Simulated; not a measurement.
Level of theory: DFT PBE, scalar-relativistic, plane waves, PAW. All cells share a 420 eV cutoff and Γ-centred k meshes spaced about 0.3 Å⁻¹ or finer (0.25 for metals, 2π included). No spin polarisation.

Structures of Zr3S2, relaxed with PBE:

A. Space group P-3m1 (No. 164), trigonal, a = 3.591 Å, c = 8.699 Å. Around Zr on a site of symmetry -3m lie 6 S at 2.60 Å; Zr on a site of symmetry 3m has 3 S at 2.55 Å; S has 6 Zr at 2.55–2.60 Å.

B. Space group I4/mmm (No. 139), tetragonal, a = 3.568 Å, c = 15.286 Å. Zr on a site of symmetry 4mm is surrounded by 4 S at 2.63 Å, 1 S at 3.00 Å and 4 Zr at 3.19 Å; Zr on a site of symmetry 4/mmm has 2 S at 2.69 Å and 8 Zr at 3.19 Å; S has 5 Zr at 2.63–2.69 Å and 1 Zr at 3.00 Å.

C. Space group P4/mbm (No. 127), tetragonal, a = 7.153 Å, c = 3.470 Å. Around Zr on a site of symmetry m2m lie 2 S at 2.62 Å, 4 S at 2.80 Å and 5 Zr at 3.19–3.21 Å; around Zr on a site of symmetry 4/m lie 4 S at 2.73 Å, 8 Zr at 3.21 Å and 2 Zr at 3.47 Å; around S lie 8 Zr at 2.62–2.80 Å and 1 S at 3.01 Å.

With PBE the energies per atom relative to A are: B −112 meV, C −38 meV.

Task: Does r2SCAN, as single points on these cells at 500 eV, keep the order?

Result: The order stays B < C < A.

```tsv
cell	group	coarse PBE screen (meV/atom, to 10)	PBE, fine mesh (meV/atom)	r2SCAN at the PBE cell (meV/atom)	r2SCAN pressure (GPa)	gap PBE (eV)	gap r2SCAN (eV)
A	P-3m1	0	0	0	-0.1	0.00	0.00
B	I4/mmm	-110	-112	-142	-0.1	0.00	0.00
C	P4/mbm	-40	-38	-28	-0.2	0.00	0.00
```

Energies count from A, gaps are read on the mesh, and pressure is positive in compression.

Trial moments fell under 0.15 μB along the way in P-3m1, I4/mmm and P4/mbm; another start might hold them. With atoms moved at random, B and C came back. A had no clear such test and can be a saddle point.

Wall time of the runs, where recorded: PBE single point (3 runs, 5 to 10 atoms), 5.2 to 32 s each on one thread; r2SCAN single point (3 runs, 5 to 10 atoms), 11 to 38 s each on one thread; PBE cell relaxation (3 runs, 5 to 10 atoms), 36 s to 1.7 min each on one thread; PBE phonon run, 3.4 min on 3 threads. They ran on Intel Xeon 6975P-C (Granite Rapids). This isn't a like-for-like benchmark. The hosts were shared with other jobs. The program was a development build.
